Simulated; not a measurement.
# What DFT gives for SnAs

```
Sn As
1.0
    -0.08851    2.93096    3.07223
     2.94321    0.03906    2.94465
     3.01246    2.87263   -0.03018
Sn As
1 1
Cartesian
  5.7887 5.7810 5.8852
  1.3611 1.4165 1.4044
```

Method: r2SCAN, no spin polarisation; PAW, plane waves to 500 eV, 5×5×5 (shifted by 0.5, 0, 0.5 steps) mesh, fermi-dirac occupations (width 0.1 eV), atoms fixed.

Question: What happens at the Fermi level?

Answer: It is a metal, with about 1.7 states/eV a cell as the mean within 0.25 eV of the Fermi level, mostly Sn p (34 %), As p (29 %) and Sn s (19 %).

Question: Is it stable against the elements?

Answer: 0.36 eV an atom against the elements' usual phases (free molecules for gases, crystals otherwise, with no correction for O₂ or N₂), so at this geometry it isn't bound against them. Relaxing would lower it.

Question: Give the Bader charges.

Answer: Bader charges in e: Sn +0.68, As -0.68. In the mean Sn gives up most and As takes most.

Question: Where is the largest force?

Answer: The largest is on As2 (and as large on other atoms): 0.71 eV/Å, components (-0.32, 0.64, -0.05). It makes 144° with the line to a nearest neighbour, Sn1 at 2.53 Å, pointing away from it.

Question: What does the stress say?

Answer: The pressure is 13.0 GPa (compression positive), so with the atoms held at these fractions the cell would first expand. The principal stresses 9.3, 13.2, 16.4 GPa differ, so its shape would change too.

Origin: a known structure type with other elements, at an estimated volume, so it need not be a known compound. Caveats: many states at the Fermi level without spin polarisation, so a magnetic state may lie lower; the k mesh is coarse if the cell is a metal.

Cost: the run behind this (2 atoms in its input) took 40 s (wall time) on one thread (processor not recorded). The program was a development build.
